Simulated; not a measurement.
**Two states of MnGeF6**

```
Ge Mn F
1.0
     2.57383    4.44132   -0.07693
    -2.52978    4.41589    0.03190
    -0.10948   -2.97505    4.59472
Ge Mn F
1 1 6
Direct
  0.94074 0.02761 0.95683
  0.55605 0.49394 0.54483
  0.35098 0.85568 0.26003
  0.97824 0.37085 0.20869
  0.82114 0.01525 0.29927
  0.57127 0.22496 0.71484
  0.92387 0.62462 0.68056
  0.16931 0.98800 0.72272
```

The numbers come from plane-wave PAW DFT: r2SCAN, with U_eff = 5.42 eV on Mn d (atomic projectors), 500 eV, 4×4×4 (shifted by 0.5, 0.5, 0.5 steps) k points, fermi-dirac occupations (width 0.1 eV). Nothing was relaxed.

State A: no moments (no spin polarisation). State B: Mn2 up (collinear spin).

Question: Which state is lower, and how do they differ?

Answer: State B is lower by 812.5 meV an atom at zero smearing; in free energy at this smearing B lies -803.9 meV an atom from A.

| state | free energy (meV/atom) | largest moment in a small sphere (μB) | net moment (μB/cell) | gap on mesh (eV) | pressure (GPa) | largest force (eV/Å) |
| --- | --- | --- | --- | --- | --- | --- |
| A | 803.9 | 0.00 | 0.00 | metal | -8.8 | 4.41 |
| B | 0.0 | 4.10 | 5.00 | 2.67 | -4.8 | 4.44 |

Origin: a cell with some sites substituted, so it need not be a known compound. Caveats: an odd or shifted mesh can miss the band edges, so this level's true gap may be smaller; atoms or cell far from equilibrium; odd electron count without spin polarisation, so a magnetic state may lie lower; the Fermi level lies in a narrow band between gaps, which spin or distortion may split; the k mesh is coarse if the cell is a metal.

Time and hardware: of two timed runs behind this (inputs of 8 atoms), the shorter took 2.1 min of wall time and the longer 2.4 min, on one thread (processor not recorded). The program was a development build.
